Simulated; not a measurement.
An input:

```yaml
crystal:
  lattice:
    - [-4.1452706031, 4.1569350328, 1.7880323074]
    - [4.1569350328, -4.1452706031, 1.7880323074]
    - [2.2525821235, 2.2525821235, -1.7666688829]
  atoms:
    - { symbol: La, position: [0.9980549244, 0.0019450756, 1.0] }
    - { symbol: La, position: [0.7519450756, 0.2480549244, 0.5] }
hamiltonian:
  xc: pbesol
  pseudopotentials:
    kind: paw
    paw:
      La: "pseudopotentials/La.paw"
basis:
  ecutwfc: 420
  fft_grid_basis: typed
kpoints:
  mp_grid: { grid: [17, 17, 16], shift: [0, 0, 0] }
magnetization:
  spin_polarized: false
scf:
  occupations: { method: fermi_dirac, width: 0.1 }
```

Output

```
Warning: the record states the generating functional pbe (its physics header spells it `PBE`), which answers neither for hamiltonian.xc's functional nor for the pbesol family's — results may be inconsistent (PPs are generated against a specific XC)
Engine: dft, aarch64-unknown-linux-gnu
Pseudopotentials: kind: paw
Pseudopotential: La, paw, valence charge 11, recommended cutoff 420 eV (normal) 
Functional definition: PBEsol
  exchange = pbesol_x
  correlation = pbesol_c
Crystal: 2 atoms, lattice volume = 67.048 Å³
Basis set: ecut = 420 eV, 1311 PW (Γ)
Bands: 15, of which v1, the nominal top of the filled ones, is band 11 counted from 1 (10 counted from 0)
Symmetry: 4 space group operations
Space group: C2/c (ITA 15), of the structure as read, at distance tolerance 4.1e-5 Å
k-points: 1233 of 4624
Non-local potential: La, projectors of the file, l = 0: 3, l = 1: 2, l = 2: 2, l = 3: 3
PAW form: soft (Blöchl's): semilocal exchange-correlation on the pseudo side does not see the compensation charge
PAW frozen core: La, regenerated for the run's functional, and the local potential with it (the file was generated under x = pbe(κ = 0.804, μ = 0.2195149727645171), c = pbe(β = 0.06672455060314922))
PAW one-centre angular grid: La, 590 points (default); XC on 64 Gauss nodes
Initial density: superposition of atomic densities (neutral atoms: chi_scale 0, normalization atom), corrected by the library's trained network
Initial wavefunctions: pseudopotential atomic-orbital guess
Functional: x = pbesol(κ = 0.804, μ = 0.12345679012345678), c = pbesol(β = 0.046)
SCF iter   1: F=—  HF=-12322.504678 eV  |F-HF|=—  |Δ(HF+E_count)|=         —  Δρ=3.28e-3  dr2=5.61e-3  ethr=1.77e-3  ⟨swp⟩=5.4  Hψ=95835  notcnv=0
SCF iter   2: F=—  HF=-12322.502985 eV  |F-HF|=—  |Δ(HF+E_count)|=   1.69e-3  Δρ=1.98e-3  dr2=2.21e-3  ethr=2.55e-5  ⟨swp⟩=2.1  Hψ=38901  notcnv=0
SCF iter   3: F=—  HF=-12322.502950 eV  |F-HF|=—  |Δ(HF+E_count)|=   3.41e-5  Δρ=3.14e-4  dr2=7.56e-5  ethr=1.00e-5  ⟨swp⟩=2.7  Hψ=33464  notcnv=0
SCF iter   4: F=—  HF=-12322.502937 eV  |F-HF|=—  |Δ(HF+E_count)|=   1.31e-5  Δρ=6.91e-5  dr2=2.52e-6  ethr=3.44e-7  ⟨swp⟩=2.7  Hψ=32171  notcnv=0
SCF iter   5: F=—  HF=-12322.502938 eV  |F-HF|=—  |Δ(HF+E_count)|=   2.53e-7  Δρ=2.54e-5  dr2=2.68e-7  ethr=1.15e-8  ⟨swp⟩=2.4  Hψ=30178  notcnv=0
SCF iter   6: F=-12322.502938 eV  HF=-12322.502938 eV  |F-HF|=6.69e-10  |Δ(HF+E_count)|=   3.23e-8  Δρ=2.28e-6  dr2=2.71e-9  ethr=4.55e-10  ⟨swp⟩=2.0  Hψ=37538  notcnv=0
SCF 1 converged in 6 iterations: F = -12322.502938 eV  dr2 = 2.71e-9
SCF converged after 6 iterations
Free energy (F): -12322.502938 eV
Harris-Foulkes:  -12322.502938 eV  (|F-HF|=6.69e-10)
Internal energy: -12322.389584 eV  (E = F + TS)
E sigma→0 (E₀):  -12322.446261 eV
Entropy (-TS):   -0.113354 eV (-56.677 meV/atom)
Fermi energy:    12.195853 eV
--- Per-component energies (eV) ---
  E_band       = -61.423000
  E_kinetic    = 389.626161
  E_local      = -605.711367  (includes V_loc(G=0)·N_el)
  E_nonlocal   = 192.675202
  E_hartree    = 193.387470
  E_xc         = -278.048475
  E_vxc        = -296.351877  (∫ρ·V_xc dr)
  E_paw        = -10656.451241  (= ΣΔE_a)
  E_vpaw       = -128.435231  (= ΣTr[D̂ρ^β])
  E_aug_tail   = -0.000000  (compensation charges beyond the density's cutoff)
  E_ewald      = -1558.206351
  E_core_change = 0.339019  (= ΣΔE_core)
  E_smearing   = -0.113354  (= −TS)
  E_closure    = 0.000000  (closes the sum)
  Σ components = -12322.502938   (vs F -12322.502938, Δ=0.00e0)
```

Launched by

```sh
dft run input.yaml --threads 2 --pin off --max-ram 5120MiB --backend cpu --events-out ev --progress --plain --runs-dir out
```

On 2 threads of Arm Neoverse V2 (shared host) this took about 25 s of wall time and 49 s of CPU time.
